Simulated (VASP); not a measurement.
# LiF in VASP: work function with PBE

Aim: the work function of LiF with PBE.

Everything below comes from runs of VASP 6.6.1. Logs are shortened: lines on timing, memory, paths and dates and some standing lists are left out, and cuts for length are marked.

## 1. The slab as given

The cell holds a slab with vacuum, 4 atoms: a = 2.867 Å, b = 2.867 Å, c = 16.027 Å, α = 90.00°, β = 90.00°, γ = 90.00°.

The cell was built by a generator and needn't be a form met in nature.

## 2. Work function, PBE

INCAR reads:

```
PREC = Accurate
ENCUT = 520
EDIFF = 1E-6
ISMEAR = 0
SIGMA = 0.03
LREAL = F
LASPH = T
NELM = 80
ALGO = Normal
ISIF = 2
LWAVE = F
LCHARG = T
LDIPOL = T
IDIPOL = 3
DIPOL = 0.5 0.5 0.500
GGA = PE
LVHAR = T
LVACPOTAV = T
KPAR = 2
```

KPOINTS reads:

```
Automatic mesh
0
Gamma
  9 9 1
```

POSCAR reads:

```
LiF                                     
1.0
    2.8666675000      0.0000000000      0.0000000000
    0.0000000000      2.8666675000      0.0000000000
    0.0000000000      0.0000000000     16.0270400000
  Li              F             
     2     2
Direct
     0.0000000000000000    0.0000000000000000    0.4401322818607945
     0.5000000000000000    0.5000000000000000    0.5598677181392057
     0.5000000000000000    0.5000000000000000    0.4351200383452381
     0.0000000000000000    0.0000000000000000    0.5648799616547620
```

Potentials or basis: VASP PAW PBE potentials, release 64 (Li_sv, F).

On the command line:

```console
$ cat potpaw_PBE.64/Li_sv/POTCAR potpaw_PBE.64/F/POTCAR > POTCAR
$ mpirun -np 2 vasp_std > vasp.out
```

OUTCAR:

```text
PREC = Accurate
   ENCUT = 520
   EDIFF = 1E-6
   ISMEAR = 0
   LREAL = F
   LASPH = T
   NELM = 80
   ISIF = 2
   GGA = PE

 ion  position               nearest neighbor table
   1  0.000  0.000  0.440-   4 2.00   3 2.03   3 2.03   3 2.03   3 2.03
   2  0.500  0.500  0.560-   3 2.00   4 2.03   4 2.03   4 2.03   4 2.03
   3  0.500  0.500  0.435-   2 2.00   1 2.03   1 2.03   1 2.03   1 2.03
   4  0.000  0.000  0.565-   1 2.00   2 2.03   2 2.03   2 2.03   2 2.03

  LATTYP: Found a simple tetragonal cell.
 ALAT       =     2.8666675000
 C/A-ratio  =     5.5908262817

  Lattice vectors:

 A1 = (   2.8666675000,   0.0000000000,   0.0000000000)
 A2 = (   0.0000000000,   2.8666675000,   0.0000000000)
 A3 = (   0.0000000000,   0.0000000000,  16.0270400000)

Analysis of symmetry for initial positions (statically):
=====================================================================
 Subroutine PRICEL returns:
 Original cell was already a primitive cell.

 Routine SETGRP: Setting up the symmetry group for a
 simple tetragonal supercell.

 Subroutine GETGRP returns: Found 16 space group operations
 (whereof  8 operations were pure point group operations)
 out of a pool of 16 trial point group operations.

The static configuration has the point symmetry C_4v.
 The point group associated with its full space group is D_4h.

Analysis of symmetry for dynamics (positions and initial velocities):
=====================================================================
 Subroutine PRICEL returns:
 Original cell was already a primitive cell.

 Routine SETGRP: Setting up the symmetry group for a
 simple tetragonal supercell.

 Subroutine GETGRP returns: Found 16 space group operations
 (whereof  8 operations were pure point group operations)
 out of a pool of 16 trial point group operations.

The dynamic configuration has the point symmetry C_4v.
 The point group associated with its full space group is D_4h.

 Subroutine INISYM returns: Found 16 space group operations
 (whereof  8 operations are pure point group operations),
 and found     1 'primitive' translations

----------------------------------------------------------------------------------------

                                     Primitive cell

  volume of cell :     131.7067

  direct lattice vectors                    reciprocal lattice vectors
     2.866667500  0.000000000  0.000000000     0.348837108  0.000000000  0.000000000
     0.000000000  2.866667500  0.000000000     0.000000000  0.348837108  0.000000000
     0.000000000  0.000000000 16.027040000     0.000000000  0.000000000  0.062394553

  length of vectors
     2.866667500  2.866667500 16.027040000     0.348837108  0.348837108  0.062394553

[... 96 lines left out ...]
  Fermi-wavevector in a.u.,A,eV,Ry     =   0.873405  1.650495 10.379010  0.762836
  Thomas-Fermi vector in A             =   1.992791
   LORBIT       =      0    0 simple, 1 ext, 2 COOP (PROOUT), +10 PAW based schemes
   GGA     = PE    functional components
   LHFCALC =     F    Hartree Fock is set to
   AEXX    =    0.0000 exact exchange contribution
   IVDW    =     0    specifies the selected vdW correction
   LEPSILON=     F    determine dielectric tensor
   LRPA    =     F    only Hartree local field effects (RPA)
 non-spin polarized calculation
 Gauss-broadening in eV      SIGMA  =   0.03
  energy-cutoff  :      520.00
  volume of cell :      131.71
 maximum number of plane-waves:      3575
 NGX is ok and might be reduce to    24
   NGX = 11   NGY = 11   NGZ = 59

 number of electron      20.0000002 magnetization

 dipolmoment           0.000000      0.000000     -0.000000 electrons x Angstroem

 Free energy of the ion-electron system (eV)
  ---------------------------------------------------
  ext. energy  EPLUGINS =         0.00000000
  ---------------------------------------------------
  free energy    TOTEN  =       -18.98796051 eV

  energy without entropy =      -18.98796051  energy(sigma->0) =      -18.98796051

 E-fermi :  -5.7037     XC(G=0):  -3.2079

 val. band max:       -6.0075777561   @ k =   0.3333   0.0000   0.0000
 cond. band min:       0.7670483461   @ k =   0.0000   0.0000   0.0000
 fundamental gap:      6.7746261022
 Fermi energy:        -5.7036658274

 k-point     1 :       0.0000    0.0000    0.0000
  band No.  band energies     occupation
      1     -47.2541      2.00000
      2     -47.2118      2.00000
      3     -25.5428      2.00000
      4     -25.2339      2.00000
      5      -7.8713      2.00000
      6      -6.5644      2.00000
      7      -6.5644      2.00000
      8      -6.4040      2.00000
      9      -6.0935      2.00000
     10      -6.0935      2.00000
     11       0.7670      0.00000
     12       1.0189      0.00000
     13       2.1206      0.00000
     14       3.4008      0.00000
[... 224 lines left out ...]
      1     -47.2017      2.00000
      2     -47.2005      2.00000
      3     -25.0587      2.00000
      4     -25.0482      2.00000
      5      -8.2791      2.00000
      6      -8.2552      2.00000
      7      -7.3315      2.00000
      8      -7.3233      2.00000
      9      -6.4808      2.00000
     10      -6.4234      2.00000
     11       7.2837      0.00000
     12       7.3491      0.00000
     13       8.1023      0.00000
     14       8.4342      0.00000

------------------------ aborting loop because EDIFF is reached ----------------------------------------

  FORCE on cell =-STRESS in cart. coord.  units (eV):
  Direction    XX          YY          ZZ          XY          YZ          ZX
  --------------------------------------------------------------------------------------
  -------------------------------------------------------------------------------------
  Total       -1.3860369     -1.3860369     -0.0944819      0.0000000      0.0000000      0.0000000
  in kB      -16.8607702    -16.8607702     -1.1493466      0.0000000      0.0000000      0.0000000
  external PRESSURE =     -11.6236290 kB  Pullay stress =       0.0000000 kB

 VOLUME and BASIS-vectors are now :
 -----------------------------------------------------------------------------
  energy-cutoff  :      520.00
  volume of cell :      131.71
      direct lattice vectors                 reciprocal lattice vectors
     2.866667500  0.000000000  0.000000000     0.348837108  0.000000000  0.000000000
     0.000000000  2.866667500  0.000000000     0.000000000  0.348837108  0.000000000
     0.000000000  0.000000000 16.027040000     0.000000000  0.000000000  0.062394553

 POSITION                                       TOTAL-FORCE (eV/Angst)
 -----------------------------------------------------------------------------------
      0.00000      0.00000      7.05402         0.000000      0.000000     -0.000359
      1.43333      1.43333      8.97302         0.000000      0.000000      0.000359
      1.43333      1.43333      6.97369        -0.000000      0.000000     -0.003128
      0.00000      0.00000      9.05335         0.000000      0.000000      0.003128
 -----------------------------------------------------------------------------------
    total drift:                                0.000000     -0.000000     -0.000000

  FREE ENERGIE OF THE ION-ELECTRON SYSTEM (eV)
  ---------------------------------------------------
  free  energy   TOTEN  =       -18.9879605135 eV

  energy  without entropy=      -18.9879605135  energy(sigma->0) =      -18.98796051

 vacuum level on the upper side and lower side of the slab         1.672         1.672
```

OSZICAR:

```text
N       E                     dE             d eps       ncg     rms          rms(c)
DAV:   1     0.195443988551E+03    0.19544E+03   -0.96064E+03   434   0.128E+03
DAV:   2     0.587647688703E+01   -0.18957E+03   -0.18216E+03   528   0.329E+02
DAV:   3    -0.169401750420E+02   -0.22817E+02   -0.22763E+02   496   0.121E+02
[... 12 lines left out ...]
DAV:  16    -0.189878915979E+02   -0.24985E-03   -0.32302E-05   474   0.352E-02    0.529E-03
DAV:  17    -0.189879499861E+02   -0.58388E-04   -0.72865E-06   498   0.188E-02    0.131E-03
DAV:  18    -0.189879571025E+02   -0.71164E-05   -0.53847E-07   426   0.570E-03    0.675E-04
DAV:  19    -0.189879602404E+02   -0.31379E-05   -0.13180E-07   354   0.237E-03    0.206E-04
DAV:  20    -0.189879605135E+02   -0.27305E-06   -0.33685E-08   426   0.121E-03
   1 F= -.18987961E+02 E0= -.18987961E+02  d E =-.225253E-47
```

It took 23 s on 2 MPI ranks of Intel Xeon Platinum 8259CL at 2.50GHz (Skylake/Cascade Lake), shared host; peak memory 0.23 GiB.

What came out:

```
Free energy                            : -18.9880 eV
Largest force                          : 0.003 eV/Å
Band gap on the k mesh                 : 6.77 eV, indirect (least direct gap 6.86 eV)
Ionisation potential of the upper face : 7.68 eV
```

Forces in eV/Å, atoms in the order of the input:
```
Li   0.000  0.000  0.000
Li   0.000  0.000  0.000
F    0.000  0.000 -0.003
F    0.000  0.000  0.003
```

Caveat: the cutoff is under 1.25 times the usual one of these potentials, so pressure, stress and relaxed cells hold a basis-set (Pulay) error.
